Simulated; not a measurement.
5 guesses for Be4TeSe3 and where they end

Level of theory: DFT PBE, scalar-relativistic, plane waves, PAW. All cells share a 420 eV cutoff and Γ-centred k meshes spaced about 0.3 Å⁻¹ or finer (0.25 for metals, 2π included). No spin polarisation in the final relaxations.

Each guess was relaxed in cell and atoms at zero pressure, within the symmetry of its start. All energies are static (0 K, no zero-point motion). Coordination counts Se or Te atoms around Be (for each partner element, those within 1.25 times its shortest distance or 1.15 times the sum of covalent radii, where it is the nearest in units of that sum or under 1.3).

| guess | made from | start group | V start (Å³/atom) | end group | V end (Å³/atom) | coordination at the end | gap on mesh (eV) | E over the lowest end (meV/atom) |
| --- | --- | --- | --- | --- | --- | --- | --- | --- |
| 1 | a cell proposed by chemical analogy | Pmn2_1 | 17.7 | Pmn2_1 | 18.6 | Be 4 | 2.90 | 2 |
| 2 | a cell proposed by chemical analogy | I-42m | 17.7 | I-42m | 18.6 | Be 4 | 2.34 | 0 |
| 3 | a cell proposed by chemical analogy | P-43m | 17.7 | ? | ? | ? | ? | ? |
| 4 | a cell proposed by chemical analogy | P-4m2 | 17.7 | P-4m2 | 18.6 | Be 4 | 2.16 | 3 |
| 5 | a cell proposed by chemical analogy | R3m | 17.7 | R3m | 18.7 | Be 4 | 1.67 | 9 |

Guess 3 as it starts:

```
CELL_PARAMETERS angstrom
5.21000 0.00000 0.00000
0.00000 5.21000 0.00000
0.00000 0.00000 5.21000
ATOMIC_POSITIONS crystal
Be 0.76000 0.24000 0.76000
Be 0.24000 0.76000 0.76000
Be 0.76000 0.76000 0.24000
Be 0.24000 0.24000 0.24000
Te 0.00000 0.00000 0.00000
Se 0.50000 0.00000 0.50000
Se 0.00000 0.50000 0.50000
Se 0.50000 0.50000 0.00000
```

Question: Predict the end of this guess and its energy over the lowest end.

Answer: It ends in Te and Se ordered on zinc blende sites, space group P-43m (No. 215), with a = 5.304 Å, 18.7 Å³/atom and a gap of 2.07 eV; its coordination is Be 4. It lies 7 meV/atom over the lowest end, above guess 4 and within the noise of guess 5. Counting Se or Te atoms around Be, this end and the lowest (guess 2) both have Be 4.

```yaml
crystal:
  lattice:
    - [5.30431, 0.00000, 0.00000]
    - [0.00000, 5.30431, 0.00000]
    - [0.00000, 0.00000, 5.30431]
  atoms:
    - { symbol: Be, position: [0.74020, 0.25980, 0.74020] }
    - { symbol: Be, position: [0.25980, 0.74020, 0.74020] }
    - { symbol: Be, position: [0.74020, 0.74020, 0.25980] }
    - { symbol: Be, position: [0.25980, 0.25980, 0.25980] }
    - { symbol: Te, position: [0.00000, 0.00000, 0.00000] }
    - { symbol: Se, position: [0.50000, 0.00000, 0.50000] }
    - { symbol: Se, position: [0.00000, 0.50000, 0.50000] }
    - { symbol: Se, position: [0.50000, 0.50000, 0.00000] }
```

The zero of energy is the elements' standard structures at the same level; no fitted shifts are applied.

Question: Is the lowest end bound against the elements?

Answer: Yes: its formation energy is −0.663 eV/atom. It lies below the elements, which doesn't yet make it stable against other compounds or structures.

Spin–orbit coupling, which can matter for Te, is left out. Kohn–Sham gaps at this level usually fall short of measured ones. The missing spin–orbit coupling can work the other way here. The reference forms of Se and Te are held partly by dispersion forces, which this level lacks. With atoms moved at random, I-42m, Pmn2_1 and P-4m2 came back. Without a clear test, and held by symmetry: P-43m and R3m. A lower structure may well exist outside this small set. Some types were kept out of the candidates beforehand, so the set may lack a known form.

Run times: 10 of the runs behind this (PBE cell relaxation; inputs of 8 to 16 atoms) took 12 s to 7.2 min of wall time each (median 39 s), on one thread of Intel Xeon Platinum 8488C (Sapphire Rapids). Launch command: `dft run input.yaml --threads 1 --pin off --max-ram 2560MiB --backend cpu --events-out ev --progress --plain --runs-dir out`. The hosts were shared, so the times are rough. The program was a development build.
